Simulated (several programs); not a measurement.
# Li₃ClO (antiperovskite): methods side by side

Li₃ClO in the antiperovskite structure, relaxed with r2SCAN in the unnamed code, was computed with several methods. It is cubic, Pm-3m (No. 221); a = 3.849 Å in the conventional setting, 11.40 Å³ an atom. Cl is surrounded by 12 Li at 2.72 Å; O is surrounded by 6 Li at 1.92 Å; Li is surrounded by 2 O at 1.92 Å and 4 Cl at 2.72 Å. Values at 0 K without nuclear motion; spin polarisation is off, and the phase may be a hypothetical one.

```cif
data_structure
_symmetry_space_group_name_H-M 'P 1'
_symmetry_Int_Tables_number 1
_cell_length_a 3.8490
_cell_length_b 3.8490
_cell_length_c 3.8490
_cell_angle_alpha 90.000
_cell_angle_beta 90.000
_cell_angle_gamma 90.000
_cell_volume 57.02
loop_
_atom_site_label
_atom_site_type_symbol
_atom_site_fract_x
_atom_site_fract_y
_atom_site_fract_z
_atom_site_occupancy
Cl1 Cl 0.00000 0.00000 0.00000 1
O1 O 0.50000 0.50000 0.50000 1
Li1 Li 0.50000 0.50000 0.00000 1
Li2 Li 0.50000 0.00000 0.50000 1
Li3 Li 0.00000 0.50000 0.50000 1
```

Gaps and times are for a single point on this cell; volume and bulk modulus come from each method's own relaxation or energy curve at fixed shape. Times are rough, from shared hosts (Arm Neoverse V1; Intel Xeon Platinum 8259CL CPU @ 2.50GHz). Gaps from k meshes are read at a limited set of points (mesh, symmetry points, PBE's band edges), so each method's own least gap may be somewhat smaller. Minimal bases can be far off for gaps. Times of the plane-wave ladder aren't listed, since it ran on unlike processors and cards. GLLB-SC's gap includes the derivative discontinuity. d marks a direct gap, i an indirect one (no mark: not told apart), a dash a value that wasn't computed or didn't pass its checks.

| method | kind | gap (eV) | own volume (Å³/atom) | bulk modulus (GPa) | atoms computed | processor time |
| --- | --- | --- | --- | --- | --- | --- |
| PBEsol | semilocal | – | 11.33 | – | 5 | – |
| light PBE (260 eV and a coarse mesh) | light plane-wave | 4.93 d | – | – | 5 | 0.85 s |
| PBE | semilocal | 4.89 d | 11.73 | 52 | 5 | – |
| LDA | semilocal | 4.64 d | 10.72 | – | 5 | – |
| r2SCAN | semilocal | 5.61 d | 11.40 | 57 | 5 | – |
| GLLB-SC (GPAW) | model potential | 8.74 | – | – | 5 | – |
| PBE/SZV (CP2K) | small basis | 3.96 d | – | – | 5 | – |
| PBE/DZVP (CP2K) | small basis | 5.01 i | 11.89 | 53 | 5 | – |
| PBE0 | hybrid | 7.16 d | – | – | 5 | – |
| HSE06 | hybrid | 6.43 d | – | – | 5 | – |
| DDH-PBE0 | hybrid | 7.77 d | – | – | 5 | – |
| r2SCANh | hybrid | 6.41 d | – | – | 5 | – |

Against HSE06 (6.43 eV) and with closed or daggered gaps left aside, the nearest gap at the points sampled is that of r2SCANh (-0.02 eV) and the farthest that of PBE/SZV (CP2K) (-2.47 eV). HSE06 is only a yardstick of convenience: for gaps this wide it usually falls short of measured ones, so a larger value can be the better one.

Volumes against r2SCAN's: PBEsol -0.7 %, PBE +2.9 %, LDA -6.0 %, PBE/DZVP (CP2K) +4.3 %.
